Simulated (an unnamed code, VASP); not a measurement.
# TaAgS3 in two plane-wave programs, part 2 of 2

Aim: how closely do two programs agree when they are given the same cell, functional and k mesh? The cell is generated by rule, not measured, and may not be a known phase. The cell is taken from a series of runs on this material, whose earlier steps may have relaxed, scaled, displaced or heated it; both programs get it as it stands.

VASP 6.6.1 and the unnamed code.

So far: The starting structure; the unnamed code: relaxation of cell and atoms, PBE, pair 1; VASP: relaxation of cell and atoms, PBE, pair 1; Differences.

**5. VASP: relaxation of cell and atoms, PBE, pair 2**

Level of this step: PBE; plane waves and PAW (Ag, Ta_pv, S); invented cell (VASP).

The relaxed volume is the usual yardstick between codes: in a stiff, nearly cubic crystal its relative difference is about their pressure difference at one cell divided by the bulk modulus. This pair takes another cell of the material, with 10 atoms against 5 for the pair before.

INCAR reads:

```
SYSTEM = TaAgS3
PREC = Accurate
ENCUT = 500
EDIFF = 1E-07
NELM = 120
ISMEAR = 1
SIGMA = 0.2
LREAL = .FALSE.
ALGO = Normal
GGA = PE
NBANDS = 50
LASPH = .TRUE.
LORBIT = 11
LWAVE = .FALSE.
LCHARG = .FALSE.
ISIF = 3
IBRION = 2
NSW = 80
EDIFFG = -0.005
GGA_COMPAT = .FALSE.
NELMIN = 4
KPAR = 2
```

POSCAR reads:

```
TaAgS3
1.0
    6.5906770000      0.0000000000      0.0000000000
    0.0000000000      6.5906770000      0.0000000000
    0.0000000000      0.0000000000      4.7064330000
Ag Ta S
2 2 6
Direct
    0.5000000000      0.0000000000      0.0000000000
    0.0000000000      0.5000000000      0.0000000000
    0.0000000000      0.0000000000      0.5000000000
    0.5000000000      0.5000000000      0.5000000000
    0.3385224690      0.8385224689      0.5000000000
    0.6614775310      0.1614775310      0.5000000000
    0.8385224689      0.6614775310      0.5000000000
    0.1614775310      0.3385224690      0.5000000000
    0.0000000000      0.0000000000      0.0000000000
    0.5000000000      0.5000000000      0.0000000000
```

KPOINTS reads:

```
Automatic mesh
0
Gamma
6 6 8
0 0 0
```

The projector-augmented-wave data sets are Ag, Ta_pv and S (PBE family, release 64).

Run with:

```bash
mpirun -np 2 vasp_std
```

Numbers of over 12 decimals in the logs are rounded to 6 here.

The log of the run:

```text
[banner, memory and clock lines left out]
running    2 mpi-ranks, on    1 nodes
[...]
LDA part: xc-table for (Slater+PW92), standard interpolation
 POSCAR, INCAR and KPOINTS ok, starting setup
[...]
entering main loop
       N       E                     dE             d eps       ncg     rms          rms(c)
DAV:   1     0.574969569753E+03    0.57497E+03   -0.37977E+04  5024   0.143E+03
DAV:   2    -0.218044822280E+02   -0.59677E+03   -0.57046E+03  5706   0.343E+02
DAV:   3    -0.628072424720E+02   -0.41003E+02   -0.39910E+02  6254   0.818E+01
DAV:   4    -0.638466211452E+02   -0.10394E+01   -0.10331E+01  5856   0.138E+01
[...]
DAV:  14    -0.582119228713E+02   -0.25548E-08   -0.42294E-06  5894   0.106E-02    0.611E-03
DAV:  15    -0.582119229762E+02   -0.10494E-06   -0.72990E-07  5750   0.330E-03    0.258E-03
DAV:  16    -0.582119229015E+02    0.74667E-07   -0.18651E-07  4210   0.182E-03
   1 F= -.58211923E+02 E0= -.58215434E+02  d E =-.582119E+02
[... from here on, the cycles between the ionic steps are left out ...]
   2 F= -.58211941E+02 E0= -.58215455E+02  d E =-.184462E-04
   3 F= -.58211942E+02 E0= -.58215455E+02  d E =-.191191E-04
   4 F= -.58211956E+02 E0= -.58215474E+02  d E =-.141710E-04
   5 F= -.58211965E+02 E0= -.58215489E+02  d E =-.226352E-04
[...]
reached required accuracy - stopping structural energy minimisation
```

Parts of OUTCAR (step 5):

```text
  Total        0.0060744      0.0060744     -0.0014386      0.0000000      0.0000000      0.0000000
  in kB        0.0476389      0.0476389     -0.0112823      0.0000000      0.0000000      0.0000000
  external PRESSURE =       0.0279985 kB  Pullay stress =       0.0000000 kB

 POSITION                                       TOTAL-FORCE (eV/Angst)
 -----------------------------------------------------------------------------------
      3.29419      0.00000      0.00000         0.000000     -0.000000      0.000000
      0.00000      3.29419      0.00000         0.000000     -0.000000      0.000000
      0.00000      0.00000      2.35324         0.000000     -0.000000      0.000000
      3.29419      3.29419      2.35324        -0.000000     -0.000000      0.000000
      2.23161      5.52580      2.35324        -0.000025     -0.000025     -0.000000
      4.35676      1.06257      2.35324         0.000025      0.000025      0.000000
      5.52580      4.35676      2.35324        -0.000025      0.000025     -0.000000
      1.06257      2.23161      2.35324         0.000025     -0.000025      0.000000
      0.00000      0.00000      0.00000         0.000000     -0.000000      0.000000
      3.29419      3.29419      0.00000         0.000000     -0.000000      0.000000
 -----------------------------------------------------------------------------------
    total drift:                                0.000000      0.000000      0.000000

  FREE ENERGIE OF THE ION-ELECTRON SYSTEM (eV)
  ---------------------------------------------------
  free  energy   TOTEN  =       -58.2119646558 eV

  energy  without entropy=      -58.2225383879  energy(sigma->0) =      -58.21548923

[... 1 part as in an earlier step ...]

[... 3 further parts left out ...]
[key lines of the parts left out:]
E-fermi :   4.6824
```

The run keeps the 16 symmetry operations of its start, so it cannot find a distortion of lower symmetry.

**6. The unnamed code: relaxation of cell and atoms, PBE, pair 2**

The same cell, functional, mesh and smearing now go to the unnamed code, which takes its cutoff from its data sets.

The cell is taken from a series of runs on this material, whose earlier steps may have relaxed, scaled, displaced or heated it; both programs get it as it stands.

input.yaml reads:

```yaml
crystal:
  lattice:
    - [6.5906771208, 0.0, 0.0]
    - [0.0, 6.5906771208, 0.0]
    - [0.0, 0.0, 4.7064327373]
  atoms:
    - { symbol: Ag, position: [0.5, 0.0, 0.0] }
    - { symbol: Ag, position: [0.0, 0.5, 0.0] }
    - { symbol: Ta, position: [0.0, 0.0, 0.5] }
    - { symbol: Ta, position: [0.5, 0.5, 0.5] }
    - { symbol: S, position: [0.3385224906, 0.8385224906, 0.5] }
    - { symbol: S, position: [0.6614775094, 0.1614775094, 0.5] }
    - { symbol: S, position: [0.8385224906, 0.6614775094, 0.5] }
    - { symbol: S, position: [0.1614775094, 0.3385224906, 0.5] }
    - { symbol: S, position: [0.0, 0.0, 0.0] }
    - { symbol: S, position: [0.5, 0.5, 0.0] }
kpoints:
  mp_grid: { grid: [6, 6, 8] }
hamiltonian:
  xc: pbe
scf:
  occupations: { method: methfessel_paxton, width: 0.2 }
output:
  forces: true
  stress: true
  eigenvalues: true
relax:
  adjacent_minimum: "off"
  f_tol: 0.001
  max_steps: 60
  cell: { stress_tol: 0.01 }
```

Run with:

```bash
dft run input.yaml --threads 8 --pin off --max-ram 14336MiB --backend cpu --events-out ev --progress --plain --runs-dir out
```

The log of the run:

```text
[...]
Crystal: 10 atoms, lattice volume = 204.433 Å³
Basis set: ecut = 420 eV, 3991 PW (Γ), exchange–correlation on 90×90×64 points (8 copies of the dense FFT grid, shifted against one another)
Bands: 60, of which v1, the nominal top of the filled ones, is band 50 counted from 1 (49 counted from 0)
Symmetry: 16 space group operations
[...]
k-points: 50 of 288
[...]
- { symbol: Ag, position: [0.0, 0.5, 0.0] }
    - { symbol: Ta, position: [0.0, 0.0, 0.5] }
    - { symbol: Ta, position: [0.5, 0.5, 0.5] }
    - { symbol: S, position: [0.3385224906, 0.8385224906, 0.5] }
    - { symbol: S, position: [0.6614775094, 0.1614775094, 0.5] }
    - { symbol: S, position: [0.8385224906, 0.6614775094, 0.5] }
    - { symbol: S, position: [0.1614775094, 0.3385224906, 0.5] }
    - { symbol: S, position: [0.0, 0.0, 0.0] }
    - { symbol: S, position: [0.5, 0.5, 0.0] }
[key lines of the parts left out:]
SCF converged after 7 iterations
Free energy (F): -40462.488809 eV
Fermi energy:    9.211733 eV
P = ⅓ Tr σ = -0.0041 GPa (-0.041 kbar)
```

The job ended after 21 s (8 threads of Arm Neoverse N1, shared host; peak memory 1.1 GiB).

**7. Differences**

What differs besides the data sets and the points named for the pairs above, as far as they apply: the data sets hold 100 valence electrons in the unnamed code (on its default PAW (the set named soft_2) files) and 80 in VASP. Total energies have different zeros and are not compared.

Compared:

| quantity | unnamed code | VASP | difference |
| --- | --- | --- | --- |
| volume (Å³) | 204.43 | 204.29 | +0.07 % |
| edge a after relaxation, in the typed setting (Å) | 6.591 | 6.588 | +0.03 % |
| edge c after relaxation, in the typed setting (Å) | 4.706 | 4.707 | +0.00 % |

**8. VASP: relaxation of cell and atoms, PBE, pair 3**

The relaxed volume is the usual yardstick between codes: in a stiff, nearly cubic crystal its relative difference is about their pressure difference at one cell divided by the bulk modulus. Its start cell is another than that of the pair before, and may be another structure of the material.

Changes to INCAR since step 5:

```diff
@@ -21,2 +21,3 @@
 NELMIN = 4
+EFERMI = MIDGAP
 KPAR = 2
```

POSCAR reads:

```
TaAgS3
1.0
    4.8116310000      4.8116310000      0.0000000000
    4.8116310000      0.0000000000      4.8116310000
    4.8116310000      0.0000000000     -4.8116310000
Ag Ta S
2 2 6
Direct
    0.0000000000      0.5000000000      0.5000000000
    0.0000000000      0.0000000000      0.0000000000
    0.5000000000      0.2500000000      0.7500000000
    0.5000000000      0.7500000000      0.2500000000
    0.5000000000      0.0000000000      0.0000000000
    0.5000000000      0.5000000000      0.5000000000
    0.9916868626      0.0041565687      0.5041565687
    0.0083131375      0.4958434313      0.9958434313
    0.5000000000      0.5041565687      0.0041565687
    0.5000000000      0.9958434313      0.4958434313
```

KPOINTS reads:

```
Automatic mesh
0
Gamma
8 8 8
0 0 0
```

Run with:

```bash
mpirun -np 2 vasp_std
```

The log of the run:

```text
[... set-up lines as in an earlier step ...]
 entering main loop
       N       E                     dE             d eps       ncg     rms          rms(c)
DAV:   1     0.565871827471E+03    0.56587E+03   -0.37686E+04  6340   0.141E+03
DAV:   2    -0.205931455855E+02   -0.58646E+03   -0.56089E+03  6904   0.327E+02
DAV:   3    -0.614461033108E+02   -0.40853E+02   -0.39732E+02  7248   0.800E+01
DAV:   4    -0.625093732542E+02   -0.10633E+01   -0.10601E+01  6904   0.139E+01
[...]
DAV:  15    -0.561689220031E+02    0.43604E-06   -0.20556E-06  6828   0.631E-03    0.307E-03
DAV:  16    -0.561689218316E+02    0.17150E-06   -0.28141E-07  5352   0.287E-03    0.632E-04
DAV:  17    -0.561689218343E+02   -0.27749E-08   -0.25691E-08  3248   0.730E-04
   1 F= -.56168922E+02 E0= -.56171973E+02  d E =-.561689E+02
[...]
2 F= -.56168991E+02 E0= -.56171931E+02  d E =-.689732E-04
[...]
3 F= -.56168991E+02 E0= -.56171919E+02  d E =-.694806E-04
[...]
4 F= -.56169011E+02 E0= -.56171852E+02  d E =-.200478E-04
 trial-energy change:   -0.000020  1 .order   -0.000019   -0.000042    0.000004
 step:   0.9424(harm=  0.9343)  dis= 0.00047  next Energy=   -56.169012 (dE=-0.202E-04)
 reached required accuracy - stopping structural energy minimisation
```

Parts of OUTCAR (step 8):

```text
  Total       -0.0020397     -0.0020397      0.0306076      0.0000000      0.0000000     -0.0000000
  in kB       -0.0146652     -0.0146652      0.2200675      0.0000000      0.0000000     -0.0000000
  external PRESSURE =       0.0635791 kB  Pullay stress =       0.0000000 kB

 POSITION                                       TOTAL-FORCE (eV/Angst)
 -----------------------------------------------------------------------------------
      9.62760      4.81380      0.00000         0.000000      0.000000      0.000000
      4.81380      4.81380     -0.00000         0.000000      0.000000     -0.000000
      7.22070      2.40690     -2.40408         0.000000      0.000000      0.000000
      7.22070      2.40690      2.40408        -0.000000     -0.000000      0.000000
      2.40690      2.40690     -0.00000        -0.000000     -0.000000     -0.000000
      7.22070      2.40690      0.00000         0.000000      0.000000      0.000000
      7.22070      4.77497     -2.40408         0.000000      0.004169      0.000000
      7.22070      0.03883     -2.40408         0.000000     -0.004169      0.000000
      4.85263      2.40690      2.40408        -0.004169     -0.000000      0.000000
      9.58877      2.40690      2.40408         0.004169      0.000000      0.000000
 -----------------------------------------------------------------------------------
    total drift:                               -0.000000     -0.000000      0.000000

  FREE ENERGIE OF THE ION-ELECTRON SYSTEM (eV)
  ---------------------------------------------------
  free  energy   TOTEN  =       -56.1690113627 eV

  energy  without entropy=      -56.1775327691  energy(sigma->0) =      -56.17185183

[... 1 part as in an earlier step ...]

[... 3 further parts left out ...]
[key lines of the parts left out:]
E-fermi :   3.9982
```

The gap is under twice the smearing width, so the edge states are partly filled and the run can't tell a small gap from a semimetal. Methfessel-Paxton smearing is not meant for a cell with a gap.

**9. The unnamed code: relaxation of cell and atoms, PBE, pair 3**

The same cell, functional, mesh and smearing now go to the unnamed code, which takes its cutoff from its data sets.

The cell is taken from a series of runs on this material, whose earlier steps may have relaxed, scaled, displaced or heated it; both programs get it as it stands.

input.yaml reads:

```yaml
crystal:
  lattice:
    - [4.8116307016, 4.8116307016, 0.0]
    - [4.8116307016, 0.0, 4.8116307016]
    - [4.8116307016, 0.0, -4.8116307016]
  atoms:
    - { symbol: Ag, position: [0.0, 0.5, 0.5] }
    - { symbol: Ag, position: [0.0, 0.0, 0.0] }
    - { symbol: Ta, position: [0.5, 0.25, 0.75] }
    - { symbol: Ta, position: [0.5, 0.75, 0.25] }
    - { symbol: S, position: [0.5, 0.0, 1.0] }
    - { symbol: S, position: [0.5, 0.5, 0.5] }
    - { symbol: S, position: [-0.00831319, 0.004156595, 0.504156595] }
    - { symbol: S, position: [0.00831319, 0.495843405, 0.995843405] }
    - { symbol: S, position: [0.5, 0.504156595, 1.004156595] }
    - { symbol: S, position: [0.5, -0.004156595, 0.495843405] }
kpoints:
  mp_grid: { grid: [8, 8, 8] }
hamiltonian:
  xc: pbe
scf:
  occupations: { method: methfessel_paxton, width: 0.2 }
output:
  forces: true
  stress: true
  eigenvalues: true
relax:
  adjacent_minimum: "off"
  f_tol: 0.002
  max_steps: 120
  cell: { stress_tol: 0.03 }
```

Run with:

```bash
dft run input.yaml --threads 8 --pin off --max-ram 14336MiB --backend cpu --events-out ev --progress --plain --runs-dir out
```

The log of the run:

```text
[...]
Crystal: 10 atoms, lattice volume = 222.796 Å³
Basis set: ecut = 420 eV, 4285 PW (Γ), exchange–correlation on 96×96×96 points (8 copies of the dense FFT grid, shifted against one another)
Bands: 60, of which v1, the nominal top of the filled ones, is band 50 counted from 1 (49 counted from 0)
Symmetry: 16 space group operations
[...]
k-points: 59 of 512
[...]
- { symbol: Ag, position: [0, 0, 0] }
    - { symbol: Ta, position: [0.5, 0.25, 0.75] }
    - { symbol: Ta, position: [0.5, 0.750000, 0.250000] }
    - { symbol: S, position: [0.5, 0.0, 1.0] }
    - { symbol: S, position: [0.5, 0.5, 0.5] }
    - { symbol: S, position: [-0.00821744, 0.00410872, 0.504109] }
    - { symbol: S, position: [0.00821744, 0.495891, 0.995891] }
    - { symbol: S, position: [0.5, 0.504109, 1.004109] }
    - { symbol: S, position: [0.5, -0.00410872, 0.495891] }
[key lines of the parts left out:]
SCF converged after 5 iterations
Free energy (F): -40460.456507 eV
Fermi energy:    8.158310 eV
P = ⅓ Tr σ = -0.0028 GPa (-0.028 kbar)
```

It took 42 s on 8 threads of Arm Neoverse N1, shared host; peak memory 1.3 GiB.

**10. Differences**

What differs besides the data sets and the points named for the pairs above, as far as they apply: the data sets hold 100 valence electrons in the unnamed code (on its default PAW (the set named soft_2) files) and 80 in VASP. Total energies have different zeros and are not compared.

Both answers:

| quantity | unnamed code | VASP | difference |
| --- | --- | --- | --- |
| volume (Å³) | 222.91 | 222.84 | +0.03 % |
| edge a after relaxation, in the typed setting (Å) | 6.808 | 6.808 | +0.00 % |
| edge b after relaxation, in the typed setting (Å) | 6.805 | 6.804 | +0.02 % |

**11. Summary of results**

* difference in volume (relaxation of cell and atoms, PBE, pair 1): 0.051 %
* difference in volume (relaxation of cell and atoms, PBE, pair 2): 0.069 %
* difference in volume (relaxation of cell and atoms, PBE, pair 3): 0.034 %

The difference in volume is 0.069 % (relaxation of cell and atoms, PBE, pair 2), within the 1.2 % picked in this series as the mark of a large difference, as far as the stopping tolerances let one tell. The data sets hold unlike numbers of valence electrons (50 in the unnamed code and 40 in VASP and 100 in the unnamed code and 80 in VASP), so part of the differences may come from the potentials. 4 further pairs of this series are not shown here. Such differences can come from data sets, numerical settings and the points named under the comparisons, not from the functional's error against experiment.

[Lines on the potential files, build, host, timing and source positions are cut from VASP's logs without a mark.]

[Logs are printed without paths, hosts, clocks, repeated set-up lines and the standing remarks that a program may print on its own settings, such as how far it seeks lower states.]

[Hosts, paths, dates, database ids (printed as entryN), source tags and the programs' standing remarks are cut or masked in the printed files.]

[VASP runs that did not converge can be left out without a line of their own.]
